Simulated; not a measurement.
The calculation used DFT PBE, scalar-relativistic, plane waves, PAW. Settings: cutoff 420 eV, Γ-centred meshes spaced at most about 0.3 Å⁻¹, and about 0.25 Å⁻¹ or finer for metals (2π included), Gaussian smearing. No spin polarisation.

Each guess is relaxed in cell and atoms at zero pressure, on a coarse mesh first where it starts far from rest and then on a converged one. The steps can't lower the symmetry of the start, but it can rise. Energies are static (0 K, no zero-point motion).

Two unrelaxed guesses for LuBe:

A.

Space group Pm-3m (No. 221). a = 3.140 Å, b = 3.140 Å, c = 3.140 Å, α = 90.00°, β = 90.00°, γ = 90.00°
```
atom  site  symmetry       x       y       z
  Lu    1a      m-3m  0.0000  0.0000  0.0000
  Be    1b      m-3m  0.5000  0.5000  0.5000
```

B.

Space group Fm-3m (No. 225). a = 5.236 Å, b = 5.236 Å, c = 5.236 Å, α = 90.00°, β = 90.00°, γ = 90.00°
```
atom  site  symmetry       x       y       z
  Lu    4b      m-3m  0.5000  0.0000  0.0000
  Be    4a      m-3m  0.0000  0.0000  0.0000
```

Question: Which guess leads to the lower structure, and by how much?

Answer: A ends lower, by 0.42 eV/atom. A: Pm-3m at 15.5 Å³/atom → Pm-3m (caesium chloride type) at 18.3 Å³/atom; B: Fm-3m at 17.9 Å³/atom → Fm-3m (rock salt type) at 20.8 Å³/atom. Counting all near atoms (those within 1.25 times the shortest distance at each site; a plus sign parts nearer from farther groups), the end of A has Lu 8+6, Be 8+6 and the end of B has Lu 6, Be 6. End of A. Conventional cell: a = 3.320 Å. Around Lu lie 8 Be at 2.88 Å and 6 Lu at 3.32 Å; around Be lie 8 Lu at 2.88 Å and 6 Be at 3.32 Å. End of B. Conventional cell: a = 5.504 Å. Lu is surrounded by 6 Be at 2.75 Å and 12 Lu at 3.89 Å; Be has 6 Lu at 2.75 Å.

Ends held by symmetry can be saddle points. Even the lowest of the cells shown lies +0.06 eV/atom against the elements. Some types were kept out of the candidates beforehand, so the set may lack a known form.
